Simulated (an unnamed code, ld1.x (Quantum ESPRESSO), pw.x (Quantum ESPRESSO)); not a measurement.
**From atom to crystal: RRKJ potential for Ge (Z = 32)**

| Quantity | Value |
| --- | --- |
| Element | Ge (Z = 32) |
| Generator | ld1.x (Quantum ESPRESSO) 7.5 |
| Type | norm-conserving RRKJ (Kleinman–Bylander form) |
| Functional | PBE |
| Relativity | scalar-relativistic |
| Frozen core | [Ar] 3d10 |
| Valence charge | 4 |
| Reference configuration | 4s2 4p2 |
| Partial waves | 4p (bound): rc 2.25 bohr; 4s (bound): rc 1.40 bohr |
| Local potential | the s channel |
| Core correction | Bessel-smoothed model core inside 0.95 bohr |
| rho0 | 0.005 |

Atomic tests: cutoffs needed: 35 Ry and 80 Ry (the cutoffs (Ry, on a coarse ladder) from which the occupation-weighted sum of valence levels, in a spherical-Bessel basis at the reference potential, stays within 10 and 1 mRy of its value at 400 Ry); ghost test: no extra level below or beside the all-electron valence levels (p, s, d, f tested) (spherical-Bessel basis up to 400 Ry, 20 bohr box); largest excitation error: -239 meV (all-electron minus pseudo) for 4s1 4p0, out of 7 test configurations.

Crystal test: bcc Ge in pw.x 7.5, no spin, 14³ k-points, Fermi–Dirac smearing 0.01 Ry, cutoffs 100/400 Ry. The reference is all-electron LAPW (unnamed code) with the same functional, mesh and smearing; V0 and B0 come from Birch–Murnaghan fits to the pressures at five volumes. Errors are pseudo minus all-electron; Δ is the rms difference of the E(V) curves that follow from these fits, minima aligned, over ±6 % about the mean V0. Mesh and smearing are coarse, so the numbers serve the comparison and aren't converged zero-temperature values; the lattice is a test structure that the element need not adopt.

```json
{"V (Å³/atom)": "18.392", "P all-electron (GPa)": "3.30", "P pseudo (GPa)": "-5.84"}
{"V (Å³/atom)": "18.876", "P all-electron (GPa)": "1.36", "P pseudo (GPa)": "-6.95"}
{"V (Å³/atom)": "19.360", "P all-electron (GPa)": "-0.33", "P pseudo (GPa)": "-7.89"}
{"V (Å³/atom)": "19.844", "P all-electron (GPa)": "-1.80", "P pseudo (GPa)": "-8.71"}
{"V (Å³/atom)": "20.328", "P all-electron (GPa)": "-3.08", "P pseudo (GPa)": "-9.40"}
```

All-electron: a0 = 3.377 Å (V0 = 19.26 Å³/atom), B0 = 64.5 GPa.

Pseudopotential: mean pressure error (GPa): -7.65. The pressure does not cross zero within the volumes sampled, so no fit is given. This is a poor potential for the solid.

Task: At the middle volume, how do free energy and pressure move when the wave cutoff is lowered (ecutrho kept at four times it)?

Result:

| cutoff (Ry) | shift of F (meV/atom) | shift of P (GPa) |
| --- | --- | --- |
| 45 | +33.9 | +0.07 |
| 60 | +31.6 | -0.59 |
| 80 | +2.5 | -0.17 |

The run at the middle volume (104 k-points, 6 iterations) took about 18 s on one core of a shared host (Neoverse-V2, 96 threads, 742 GiB, load 66).
